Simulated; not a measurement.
Theory: DFT PBE, scalar-relativistic, plane waves, PAW. All cells share a 420 eV cutoff and Γ-centred k meshes spaced at most about 0.3 Å⁻¹ (about 0.25 or finer for metals, 2π included). No spin polarisation.

All energies are static (0 K, no zero-point motion).

Question: Order these relaxed structures of ScTa3 by energy, lowest first, with the energy over the lowest of them.
A.

```xyz
4
Lattice="4.7713 0.0000 0.0000 0.0000 4.7713 0.0000 0.0000 0.0000 3.3422" Properties=species:S:1:pos:R:3 pbc="T T T"
Sc    0.0000    0.0000    0.0000
Ta    0.0000    2.3856    1.6711
Ta    2.3856    0.0000    1.6711
Ta    2.3856    2.3856    0.0000
```

B.

```xyz
4
Lattice="4.2666 0.0000 0.0000 0.0000 4.2666 0.0000 0.0000 0.0000 4.2666" Properties=species:S:1:pos:R:3 pbc="T T T"
Sc    0.0000    0.0000    0.0000
Ta    2.1333    2.1333    0.0000
Ta    2.1333    0.0000    2.1333
Ta    0.0000    2.1333    2.1333
```

Answer: A (0 meV/atom), B (52 meV/atom). Forms: A P4/mmm; B Cu3Au (L1_2) type, Pm-3m. Counting all near atoms (those within 1.25 times the shortest distance at each site; a plus sign parts nearer from farther groups): A has Sc 8+6, Ta 8+6; B has Sc 12, Ta 12. Both come from invented guesses. The lowest form computed isn't among them: it has the BiF3 (D0_3) type, space group Fm-3m (No. 225), 19.1 Å³/atom and lies 20 meV/atom below the best shown. Even the lowest of the cells shown lies +0.23 eV/atom against the elements.

These runs have no spin–orbit coupling, which can matter for Ta. Cells relaxed within their symmetry can be saddle points. Some candidate types were left out of the draw beforehand, so a known form may be missing.
